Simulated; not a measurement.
# TiPbO3: the cost of one run

Computed with the Python package of the program. The levels of theory stand in the script.

## 1. Starting point

The structure is tetragonal, space group P4mm (No. 99). Conventional cell: a = 3.899 Å, b = 3.899 Å, c = 4.150 Å, α = 90.00°, β = 90.00°, γ = 90.00°. Ti (site symmetry 4mm) is surrounded by 5 O at 1.76 to 1.98 Å. Around Pb (site symmetry 4mm) lie 8 O at 2.52 to 2.80 Å. O (site symmetry 4mm) has 1 Ti at 1.76 Å in its first shell of neighbours. Around O (site symmetry 2mm) lie 2 Ti at 1.98 Å and 2 Pb at 2.52 Å.

No structure file is read: the coordinates are typed or built in the script.

## 2. The code

The input, run_soc.py:

```python
"""Levels of TiPbO3 without and with spin-orbit coupling."""

import dft as az


def main() -> None:
    crystal = (
        az.Lattice.from_parameters(3.8992, 3.8992, 4.1499, alpha=90, beta=90, gamma=90)
        .space_group(99, hermann_mauguin="P4mm")
        .atom("Ti", (0.5, 0.5, 0.5382))
        .atom("Pb", (0.0, 0.0, 0.0))
        .atom("O", (0.5, 0.5, 0.113))
        .atom("O", (0.5, 0.0, 0.615))
    )

    model = (
        crystal.calculation()
        .kpoints(mesh=(6, 6, 6))
        .functional("PBE")
        .occupations("Fixed")
        .band_table()
    )
    for label, variant in (("scalar-relativistic", model), ("spin-orbit", model.spin(soc=True))):
        summary = variant.run().report
        zero = summary["band_edges_ev"][0] if summary.get("band_edges_ev") else summary["fermi_energy_ev"]
        near = [round(e - zero, 3) for e in summary["eigenvalues_ev"][0] if abs(e - zero) < 3]
        print(label)
        print("  band edges (eV):", [round(e, 3) for e in summary.get("band_edges_ev") or []] or "none reported")
        print("  levels at k =", summary["kpoints_frac"][0], "within 3 eV of the zero:", near)


if __name__ == "__main__":
    main()
```

## 3. Launch

Launch:

```console
> python run_soc.py
```

**Question.** How long does this script take on 1 thread of AMD EPYC 7R43 (Zen 3), shared host, and how much memory does it need?

About 31 s, with a peak of 0.73 GiB.
